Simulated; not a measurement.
antifluorite-structured Na₂Te

Level of theory: DFT, PBEsol, scalar-relativistic, no spin polarisation; plane waves to 420 eV with PAW datasets, Γ-centred 8×8×8 mesh, 0.05 eV Gaussian smearing; PAW files: the program's generated set soft_2.

```yaml
crystal:
  lattice:
    - [0.00000, 3.62507, 3.62507]
    - [3.62507, 0.00000, 3.62507]
    - [3.62507, 3.62507, 0.00000]
  atoms:
    - { symbol: Na, position: [0.25000, 0.25000, 0.25000] }
    - { symbol: Na, position: [0.75000, 0.75000, 0.75000] }
    - { symbol: Te, position: [0.00000, 0.00000, 0.00000] }
```

The start was a prototype's sites filled with these elements; the Crystallography Open Database holds the compound in this structure.

Elastic constants come from the stress of slightly strained cells with relaxed atoms, in GPa, Voigt order xx, yy, zz, yz, xz, xy in the Cartesian frame of the vectors above.

```
34.2 13.0 13.0  0.0  0.0  0.0
13.0 34.2 13.0  0.0  0.0  0.0
13.0 13.0 34.2  0.0  0.0  0.0
 0.0  0.0  0.0 11.9  0.0  0.0
 0.0  0.0  0.0  0.0 11.9  0.0
 0.0  0.0  0.0  0.0  0.0 11.9
```

Question: Is the crystal mechanically stable, and what are its polycrystalline moduli?

Answer: Stable against homogeneous strain: the smallest eigenvalue of the tensor is 11.9 GPa. Hill averages: K = 20 GPa, G = 11.4 GPa, E = 29 GPa, ν = 0.26.

For a cubic crystal three numbers say it all: C11 = 34.2, C12 = 13.0, C44 = 11.9 GPa. K = (C11 + 2C12)/3 = 20.1 GPa. The two shear moduli are C44 and C′ = (C11 − C12)/2 = 10.6 GPa, so Zener's ratio C44/C′ is 1.13: nearly isotropic. The Cauchy pressure C12 − C44 is 1.1 GPa; pair forces would make it zero if every atom sat on a centre of inversion, which isn't so here, so internal relaxation also enters.

The equation of state, an independent route, gives B0 = 20 GPa, against 20 GPa here.

It took of the order of 40 core-seconds on a shared host.

These numbers lack spin–orbit coupling.
